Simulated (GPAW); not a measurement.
## C(111), 5 bilayers, H below, OH above: work function by functional and basis

Aim: the work function of both faces of C(111), 5 bilayers, H below, OH above, and its spread over functionals and bases. Where a layer proves gapped, the work function hangs on where the smearing puts the Fermi level, and the band edges take its place.

Calculated with GPAW 26.7.0; GPAW, PAW setups; slab in vacuum, relaxation, in the first sound run; inputs show where later runs differ.

**1. Starting point**

The cell holds 13 atoms: 2 H, 10 C and 1 O. Cell: a = 2.524 Å, b = 2.524 Å, c = 27.690 Å, α = 90.0°, β = 90.0°, γ = 120.0°. Vacuum lies along c.

**2. Relaxation**

Forces are removed first; all later runs use this geometry.

run.py reads:

```python
import json
import numpy as np
from ase import Atoms
from ase.constraints import FixAtoms
from ase.optimize import BFGS
from gpaw import GPAW, PW

slab = Atoms(
    ['H', 'C', 'C', 'C', 'C', 'C', 'C', 'C', 'C', 'C', 'C', 'O', 'H'],
    positions=[
        [0.00000, 0.00000, 8.00000],
        [0.00000, 0.00000, 9.10000],
        [0.00000, 1.45745, 9.61529],
        [0.00000, 1.45745, 11.16114],
        [1.26219, 0.72872, 11.67643],
        [1.26219, 0.72872, 13.22228],
        [0.00000, 0.00000, 13.73757],
        [0.00000, 0.00000, 15.28342],
        [0.00000, 1.45745, 15.79871],
        [0.00000, 1.45745, 17.34456],
        [1.26219, 0.72872, 17.85985],
        [1.26219, 0.72872, 19.28985],
        [1.26219, 1.60872, 19.68985]],
    cell=[[2.52437, 0.0, 0.0], [-1.26219, 2.18617, 0.0], [0.0, 0.0, 27.68985]],
    pbc=[True, True, False])

slab.calc = GPAW(mode=PW(500), xc='PBE', kpts={'size': (14, 14, 1), 'gamma': True},
                 occupations={'name': 'fermi-dirac', 'width': 0.1}, nbands='160%',
                 convergence={'density': 1e-05}, maxiter=200,
                 poissonsolver={'dipolelayer': 'xy'},
                 symmetry={'tolerance': 1e-3}, txt='slab.txt')
result = {}
slab.set_constraint(FixAtoms([]))
path = []
opt = BFGS(slab, maxstep=0.2)
opt.attach(lambda: path.append((slab.get_potential_energy(), slab.positions.tolist(), slab.get_forces().tolist())))
result['relaxed'] = bool(opt.run(fmax=0.03, steps=40))
result['path'] = path
energy = slab.get_potential_energy()
fermi = slab.calc.get_fermi_level()
v = slab.calc.get_electrostatic_potential().mean((0, 1)) - fermi
n = slab.calc.get_pseudo_density().mean((0, 1))
L = slab.cell[2, 2]
z = np.arange(len(v)) * L / len(v)
low, high = slab.positions[:, 2].min(), slab.positions[:, 2].max()
below, above = np.interp([low - 5.8, high + 5.8], z, v)
slopes = [np.interp(x, z, np.gradient(v, z)) for x in (low - 5.8, high + 5.8)]
eps = np.array([[slab.calc.get_eigenvalues(k, s) for k in range(len(slab.calc.get_ibz_k_points()))]
                for s in range(slab.calc.get_number_of_spins())]) - fermi
top, bottom = eps[eps < 0].max(), eps[eps > 0].min()
dipole = slab.get_dipole_moment()[2]
print(f'energy {energy:.4f} eV, Fermi level {fermi:.4f} eV, dipole {dipole:.5f} e A')
print(f'potential 5.8 A off the faces, from the Fermi level: lower {below:.4f} eV, upper {above:.4f} eV')
print(f'slope of the potential there: lower {slopes[0]:.5f}, upper {slopes[1]:.5f} eV/A')
print(f'nearest levels on the mesh: {top:.4f} and {bottom:.4f} eV')
print('magnetic moment', round(slab.get_magnetic_moment(), 3))
result.update(energy=energy, fermi=fermi, dipole=dipole, below=below, above=above, slopes=slopes, edges=[top, bottom],
              z=z.tolist(), v=v.tolist(), n=n.tolist(), positions=slab.positions.tolist(),
              forces=slab.get_forces(apply_constraint=False).tolist(), moments=slab.get_magnetic_moments().tolist())
json.dump(result, open('result.json', 'w'))
```

On the command line:

```console
OMP_NUM_THREADS=1 OPENBLAS_NUM_THREADS=1 python run.py
```

Log:

```text
Step          Energy          fmax
BFGS:    0     -104.183972        1.983242
BFGS:    1     -104.242275        1.020042
BFGS:    2     -104.263179        0.746119
BFGS:    3     -104.284484        0.190758
BFGS:    4     -104.286096        0.162810
BFGS:    5     -104.287692        0.089894
BFGS:    6     -104.288279        0.086046
BFGS:    7     -104.288995        0.067910
BFGS:    8     -104.289356        0.062366
BFGS:    9     -104.289633        0.044154
BFGS:   10     -104.289797        0.035733
BFGS:   11     -104.289969        0.037148
BFGS:   12     -104.290125        0.033021
BFGS:   13     -104.290260        0.032031
BFGS:   14     -104.290354        0.022016
energy -104.2904 eV, Fermi level 4.0766 eV, dipole -0.05114 e A
potential 5.8 A off the faces, from the Fermi level: lower 1.7784 eV, upper 3.4435 eV
slope of the potential there: lower 0.00041, upper -0.00001 eV/A
nearest levels on the mesh: -0.9252 and 0.9670 eV
magnetic moment 0.0
```

Wall time 62 min (1 thread of Arm Neoverse N1, shared host); peak memory 0.41 GiB.

Step by step:

| step | energy less that of the first step (eV) | largest force (eV/Å) |
| --- | --- | --- |
| 1 | 0.0000 | 1.9832 |
| 2 | -0.0583 | 1.0200 |
| 3 | -0.0792 | 0.7461 |
| 4 | -0.1005 | 0.1908 |
| 5 | -0.1021 | 0.1628 |
| 6 | -0.1037 | 0.0899 |
| 7 | -0.1043 | 0.0860 |
| 8 | -0.1050 | 0.0679 |
| 9 | -0.1054 | 0.0624 |
| 10 | -0.1057 | 0.0442 |
| 11 | -0.1058 | 0.0357 |
| 12 | -0.1060 | 0.0371 |
| 13 | -0.1062 | 0.0330 |
| 14 | -0.1063 | 0.0320 |
| 15 | -0.1064 | 0.0220 |

The atoms that moved most (Å):

| atom | dx | dy | dz | length |
| --- | --- | --- | --- | --- |
| H13 | 0.000 | -0.001 | -0.090 | 0.090 |
| O12 | 0.000 | -0.064 | -0.002 | 0.064 |
| C2 | 0.000 | 0.002 | 0.022 | 0.022 |
| C9 | 0.000 | 0.010 | 0.005 | 0.012 |
| C8 | 0.000 | 0.010 | 0.004 | 0.011 |
| H1 | 0.000 | 0.001 | 0.011 | 0.011 |
| C7 | 0.000 | 0.010 | 0.004 | 0.011 |
| C6 | 0.000 | 0.009 | 0.004 | 0.010 |

Numbers from this step:

```
dipole along the normal                    : -0.05114 e·Å
levels nearest the Fermi level on the mesh : -0.9252, 0.9670 eV from the Fermi level
upper work function                        : 3.444 eV
lower work function                        : 1.778 eV
upper ionisation energy                    : 4.369 eV
```

The electrostatic potential energy of an electron (without an applied field's), less the Fermi level, planar mean oscillates, so the rows of the table below give means over windows of 2.07 Å about each position, cut where the curve ends. Its maxima inside the range that stand out by 2 % of the span (Å: eV): 8.3: -1.87, 10.4: -2.97, 12.5: -3.09, 14.5: -3.01, 16.5: -3.06, 18.7: -2.46, 27.2: 3.44. Its minima: 8.0: -2.67, 9.5: -23.9, 11.2: -23.2, 13.7: -23.3, 15.4: -23.2, 17.8: -23.2, 19.3: -16.6.

The electrostatic potential energy of an electron (without an applied field's), less the Fermi level, planar mean by z; means over each step:

| z (Å) | electrostatic potential energy of an electron (without an applied field's), less the Fermi level, planar mean (eV) |
| --- | --- |
| 1.03 | 1.85 |
| 3.10 | 1.78 |
| 5.17 | 1.77 |
| 7.24 | 0.353 |
| 9.31 | -13.3 |
| 11.38 | -13.5 |
| 13.45 | -13.5 |
| 15.52 | -13.5 |
| 17.59 | -13.5 |
| 19.66 | -4.53 |
| 21.73 | 3.42 |
| 23.80 | 3.44 |
| 25.87 | 3.44 |

The pseudo valence density, planar mean oscillates, so the rows of the table below give means over windows of 2.12 Å about each position, cut where the curve ends. Its maxima inside the range that stand out by 2 % of the span (Å: e/Å³): 9.4: 1.10, 11.3: 1.08, 13.5: 1.10, 15.6: 1.09, 17.7: 1.09, 19.2: 1.36. Its minima: 10.4: 0.389, 12.5: 0.394, 14.4: 0.401, 16.5: 0.392, 18.5: 0.419.

Pseudo valence density, planar mean against z; means over each step:

| z (Å) | pseudo valence density, planar mean (e/Å³) |
| --- | --- |
| 3.18 | 1.7e-6 |
| 5.30 | 3.4e-4 |
| 7.42 | 0.116 |
| 9.54 | 0.695 |
| 11.66 | 0.697 |
| 13.78 | 0.698 |
| 15.90 | 0.698 |
| 18.02 | 0.750 |
| 20.14 | 0.450 |
| 22.26 | 3.0e-4 |
| 24.38 | 0 |

The relaxation lowered the energy of the cell by 0.106 eV (energies extrapolated to zero smearing; the optimiser's log prints free energies). The largest force left on a free atom is 0.022 eV/Å.

**3. The slab's potential**

With the geometry fixed, the planar mean of the potential gives the vacuum level on each side.

This step: GPAW, PAW setups; slab in vacuum (GPAW 26.7.0).

Changes to run.py since step 2:

```diff
@@ -3,4 +3,2 @@
 from ase import Atoms
-from ase.constraints import FixAtoms
-from ase.optimize import BFGS
 from gpaw import GPAW, PW
@@ -10,15 +8,15 @@
     positions=[
-        [0.00000, 0.00000, 8.00000],
-        [0.00000, 0.00000, 9.10000],
-        [0.00000, 1.45745, 9.61529],
-        [0.00000, 1.45745, 11.16114],
-        [1.26219, 0.72872, 11.67643],
-        [1.26219, 0.72872, 13.22228],
-        [0.00000, 0.00000, 13.73757],
-        [0.00000, 0.00000, 15.28342],
-        [0.00000, 1.45745, 15.79871],
-        [0.00000, 1.45745, 17.34456],
-        [1.26219, 0.72872, 17.85985],
-        [1.26219, 0.72872, 19.28985],
-        [1.26219, 1.60872, 19.68985]],
+        [-0.00000, 0.00110, 8.01078],
+        [-0.00000, 0.00207, 9.12206],
+        [-0.00000, 1.45991, 9.61065],
+        [-0.00000, 1.46247, 11.16491],
+        [1.26219, 0.73459, 11.67946],
+        [1.26219, 0.73821, 13.22589],
+        [-0.00000, 0.01006, 13.74112],
+        [-0.00000, 0.01043, 15.28773],
+        [-0.00000, 1.46790, 15.80387],
+        [-0.00000, 1.46335, 17.35238],
+        [1.26219, 0.73034, 17.86819],
+        [1.26219, 0.66454, 19.28748],
+        [1.26219, 1.60754, 19.59940]],
     cell=[[2.52437, 0.0, 0.0], [-1.26219, 2.18617, 0.0], [0.0, 0.0, 27.68985]],
@@ -32,8 +30,2 @@
 result = {}
-slab.set_constraint(FixAtoms([]))
-path = []
-opt = BFGS(slab, maxstep=0.2)
-opt.attach(lambda: path.append((slab.get_potential_energy(), slab.positions.tolist(), slab.get_forces().tolist())))
-result['relaxed'] = bool(opt.run(fmax=0.03, steps=40))
-result['path'] = path
 energy = slab.get_potential_energy()
```

Log:

```text
energy -104.2904 eV, Fermi level 4.0762 eV, dipole -0.05087 e A
potential 5.8 A off the faces, from the Fermi level: lower 1.7793 eV, upper 3.4436 eV
slope of the potential there: lower 0.00037, upper 0.00004 eV/A
nearest levels on the mesh: -0.9252 and 0.9670 eV
magnetic moment 0.0
```

Run time: 9 min. Hardware: 1 thread; peak memory 0.4 GiB.

Numbers from this step:

```yaml
dipole_along_the_normal: -0.05087 e·Å
lower_work_function: 1.779 eV
```

The electrostatic potential energy of an electron (without an applied field's), less the Fermi level, planar mean oscillates, so the rows of the table below give means over windows of 2.07 Å about each position, cut where the curve ends. Its maxima inside the range that stand out by 2 % of the span (Å: eV): 8.3: -1.87, 10.4: -2.97, 12.5: -3.09, 14.5: -3.01, 16.5: -3.06, 18.7: -2.46, 27.2: 3.44. Its minima: 8.0: -2.66, 9.5: -23.9, 11.2: -23.2, 13.7: -23.3, 15.4: -23.2, 17.8: -23.2, 19.3: -16.6.

Table of electrostatic potential energy of an electron (without an applied field's), less the Fermi level, planar mean by z; means over each step:

| z (Å) | electrostatic potential energy of an electron (without an applied field's), less the Fermi level, planar mean (eV) |
| --- | --- |
| 1.03 | 1.86 |
| 3.10 | 1.78 |
| 5.17 | 1.77 |
| 7.24 | 0.353 |
| 9.31 | -13.3 |
| 11.38 | -13.5 |
| 13.45 | -13.5 |
| 15.52 | -13.5 |
| 17.59 | -13.5 |
| 19.66 | -4.53 |
| 21.73 | 3.42 |
| 23.80 | 3.44 |
| 25.87 | 3.44 |

The pseudo valence density, planar mean oscillates, so the rows of the table below give means over windows of 2.12 Å about each position, cut where the curve ends. Its maxima inside the range that stand out by 2 % of the span (Å: e/Å³): 9.4: 1.10, 11.3: 1.08, 13.5: 1.10, 15.6: 1.09, 17.7: 1.09, 19.2: 1.36. Its minima: 10.4: 0.389, 12.5: 0.394, 14.4: 0.401, 16.5: 0.392, 18.5: 0.419.

Table of pseudo valence density, planar mean by z; means over each step:

| z (Å) | pseudo valence density, planar mean (e/Å³) |
| --- | --- |
| 3.18 | 1.8e-6 |
| 5.30 | 3.4e-4 |
| 7.42 | 0.116 |
| 9.54 | 0.695 |
| 11.66 | 0.697 |
| 13.78 | 0.698 |
| 15.90 | 0.698 |
| 18.02 | 0.750 |
| 20.14 | 0.450 |
| 22.26 | 3.0e-4 |
| 24.38 | 0 |

The layer is gapped, so the Fermi level lies somewhere inside the gap, set by smearing and numerics, and these work functions are no property of the material; the band edges below the vacuum level are. The potential is flat to 3.7e-4 eV/Å where it is read, so the vacuum is wide enough.

**4. OptPBE vdW: xc = "optPBE-vdW"**

The same geometry under optPBE-vdW, to see how far the functional moves the levels against the vacuum (the van der Waals functionals take revPBE setups).

Changes to run.py since step 3:

```diff
@@ -24,3 +24,3 @@
 
-slab.calc = GPAW(mode=PW(500), xc='PBE', kpts={'size': (14, 14, 1), 'gamma': True},
+slab.calc = GPAW(mode=PW(500), xc='optPBE-vdW', kpts={'size': (14, 14, 1), 'gamma': True},
                  occupations={'name': 'fermi-dirac', 'width': 0.1}, nbands='160%',
```

Log:

```text
energy -122.5228 eV, Fermi level 3.7106 eV, dipole -0.05017 e A
potential 5.8 A off the faces, from the Fermi level: lower 2.2576 eV, upper 3.8991 eV
slope of the potential there: lower 0.00038, upper 0.00004 eV/A
nearest levels on the mesh: -0.7876 and 0.8270 eV
magnetic moment 0.0
```

Elapsed: 12 min, on 1 thread; peak memory 0.54 GiB.

Numbers from this step:

```yaml
dipole_along_the_normal: -0.05017 e·Å
levels_nearest_the_fermi_level_on_the_mesh: -0.7876, 0.8270 eV from the Fermi level
upper_work_function: 3.899 eV
lower_work_function: 2.258 eV
upper_ionisation_energy: 4.687 eV
```

The electrostatic potential energy of an electron (without an applied field's), less the Fermi level, planar mean oscillates, so the rows of the table below give means over windows of 2.07 Å about each position, cut where the curve ends. Its maxima inside the range that stand out by 2 % of the span (Å: eV): 8.3: -1.59, 10.4: -2.80, 12.5: -2.93, 14.5: -2.85, 16.5: -2.90, 18.7: -2.24, 27.2: 3.90. Its minima: 8.1: -2.34, 9.5: -23.6, 11.2: -23.0, 13.7: -23.0, 15.4: -23.0, 17.8: -22.9, 19.3: -16.2.

Table of electrostatic potential energy of an electron (without an applied field's), less the Fermi level, planar mean by z; means over each step:

| z (Å) | electrostatic potential energy of an electron (without an applied field's), less the Fermi level, planar mean (eV) |
| --- | --- |
| 1.03 | 2.33 |
| 3.10 | 2.26 |
| 5.17 | 2.25 |
| 7.24 | 0.766 |
| 9.31 | -13.0 |
| 11.38 | -13.3 |
| 13.45 | -13.3 |
| 15.52 | -13.3 |
| 17.59 | -13.2 |
| 19.66 | -4.17 |
| 21.73 | 3.87 |
| 23.80 | 3.90 |
| 25.87 | 3.90 |

The pseudo valence density, planar mean oscillates, so the rows of the table below give means over windows of 2.12 Å about each position, cut where the curve ends. Its maxima inside the range that stand out by 2 % of the span (Å: e/Å³): 9.4: 1.10, 11.3: 1.08, 13.5: 1.10, 15.6: 1.10, 17.7: 1.09, 19.2: 1.36. Its minima: 10.4: 0.386, 12.5: 0.391, 14.4: 0.399, 16.5: 0.389, 18.5: 0.415.

Table of pseudo valence density, planar mean by z; means over each step:

| z (Å) | pseudo valence density, planar mean (e/Å³) |
| --- | --- |
| 3.18 | 2.1e-6 |
| 5.30 | 3.9e-4 |
| 7.42 | 0.116 |
| 9.54 | 0.694 |
| 11.66 | 0.697 |
| 13.78 | 0.698 |
| 15.90 | 0.698 |
| 18.02 | 0.750 |
| 20.14 | 0.450 |
| 22.26 | 3.4e-4 |
| 24.38 | 0 |

Force by atom:

| atom | x (eV/Å) | y (eV/Å) | z (eV/Å) | size |
| --- | --- | --- | --- | --- |
| H1 | 0.000 | 0.008 | -0.017 | 0.018 |
| C2 | 0.000 | 0.009 | -0.121 | 0.121 |
| C3 | 0.000 | 0.009 | -0.014 | 0.017 |
| C4 | 0.000 | 0.005 | -0.012 | 0.013 |
| C5 | 0.000 | 0.003 | -0.017 | 0.017 |
| C6 | 0.000 | -0.012 | 0.008 | 0.014 |
| C7 | 0.000 | -0.012 | 0.011 | 0.016 |
| C8 | 0.000 | 0.000 | 0.006 | 0.006 |
| C9 | 0.000 | -0.002 | 0.000 | 0.002 |
| C10 | 0.000 | 0.003 | 0.011 | 0.012 |
| C11 | 0.000 | -0.004 | -0.124 | 0.124 |
| O12 | 0.000 | 0.129 | 0.158 | 0.204 |
| H13 | 0.000 | -0.137 | 0.058 | 0.148 |

The highest filled level lies 0.788 eV under the Fermi level, so the ionisation energy from the upper face is 3.899 + 0.788 = 4.687 eV, against 4.369 eV in the base run.

**5. Self-consistent run: xc = "revPBE"**

The same geometry under revPBE, to see how far the functional moves the levels against the vacuum.

Changes to run.py since step 4:

```diff
@@ -24,3 +24,3 @@
 
-slab.calc = GPAW(mode=PW(500), xc='optPBE-vdW', kpts={'size': (14, 14, 1), 'gamma': True},
+slab.calc = GPAW(mode=PW(500), xc='revPBE', kpts={'size': (14, 14, 1), 'gamma': True},
                  occupations={'name': 'fermi-dirac', 'width': 0.1}, nbands='160%',
```

Log:

```text
energy -99.7279 eV, Fermi level 4.1404 eV, dipole -0.05017 e A
potential 5.8 A off the faces, from the Fermi level: lower 1.7100 eV, upper 3.3512 eV
slope of the potential there: lower 0.00036, upper 0.00004 eV/A
nearest levels on the mesh: -0.8892 and 0.9263 eV
magnetic moment 0.0
```

Wall time 8.6 min (1 thread); peak memory 0.4 GiB.

Numbers from this step:

| Item | Value |
| --- | --- |
| levels nearest the Fermi level on the mesh | -0.8892, 0.9263 eV from the Fermi level |
| upper work function | 3.351 eV |
| lower work function | 1.710 eV |
| upper ionisation energy | 4.240 eV |

The electrostatic potential energy of an electron (without an applied field's), less the Fermi level, planar mean oscillates, so the rows of the table below give means over windows of 2.07 Å about each position, cut where the curve ends. Its maxima inside the range that stand out by 2 % of the span (Å: eV): 8.3: -1.89, 10.4: -3.01, 12.5: -3.13, 14.5: -3.05, 16.5: -3.10, 18.7: -2.51, 27.2: 3.35. Its minima: 8.0: -2.69, 9.5: -23.9, 11.2: -23.3, 13.7: -23.3, 15.4: -23.3, 17.8: -23.2, 19.3: -16.7.

Electrostatic potential energy of an electron (without an applied field's), less the Fermi level, planar mean against z; means over each step:

| z (Å) | electrostatic potential energy of an electron (without an applied field's), less the Fermi level, planar mean (eV) |
| --- | --- |
| 1.03 | 1.79 |
| 3.10 | 1.71 |
| 5.17 | 1.70 |
| 7.24 | 0.301 |
| 9.31 | -13.3 |
| 11.38 | -13.6 |
| 13.45 | -13.6 |
| 15.52 | -13.6 |
| 17.59 | -13.5 |
| 19.66 | -4.59 |
| 21.73 | 3.32 |
| 23.80 | 3.35 |
| 25.87 | 3.35 |

The highest filled level lies 0.889 eV under the Fermi level, so the ionisation energy from the upper face is 3.351 + 0.889 = 4.240 eV, against 4.369 eV in the base run.

**6. Self-consistent run: xc = "RPBE"**

The same geometry under RPBE, to see how far the functional moves the levels against the vacuum.

Changes to run.py since step 5:

```diff
@@ -24,3 +24,3 @@
 
-slab.calc = GPAW(mode=PW(500), xc='revPBE', kpts={'size': (14, 14, 1), 'gamma': True},
+slab.calc = GPAW(mode=PW(500), xc='RPBE', kpts={'size': (14, 14, 1), 'gamma': True},
                  occupations={'name': 'fermi-dirac', 'width': 0.1}, nbands='160%',
```

Log:

```text
energy -98.9441 eV, Fermi level 4.1245 eV, dipole -0.04954 e A
potential 5.8 A off the faces, from the Fermi level: lower 1.7507 eV, upper 3.3714 eV
slope of the potential there: lower 0.00037, upper 0.00003 eV/A
nearest levels on the mesh: -0.8649 and 0.9044 eV
magnetic moment 0.0
```

Elapsed: 11 min, on 1 thread; peak memory 0.4 GiB.

This step gave:

| Property | Result |
| --- | --- |
| dipole along the normal | -0.04954 e·Å |
| levels nearest the Fermi level on the mesh | -0.8649, 0.9044 eV from the Fermi level |
| upper work function | 3.371 eV |
| lower work function | 1.751 eV |
| upper ionisation energy | 4.236 eV |

The highest filled level lies 0.865 eV under the Fermi level, so the ionisation energy from the upper face is 3.371 + 0.865 = 4.236 eV, against 4.369 eV in the base run.

[end of part 1 of 2]

[Logs are printed without paths, hosts, clocks, repeated set-up lines and the standing remarks that a program may print on its own settings, such as how far it seeks lower states.]

[Hosts, paths, dates, database ids (printed as entryN), source tags and the programs' standing remarks are cut or masked in the printed files.]
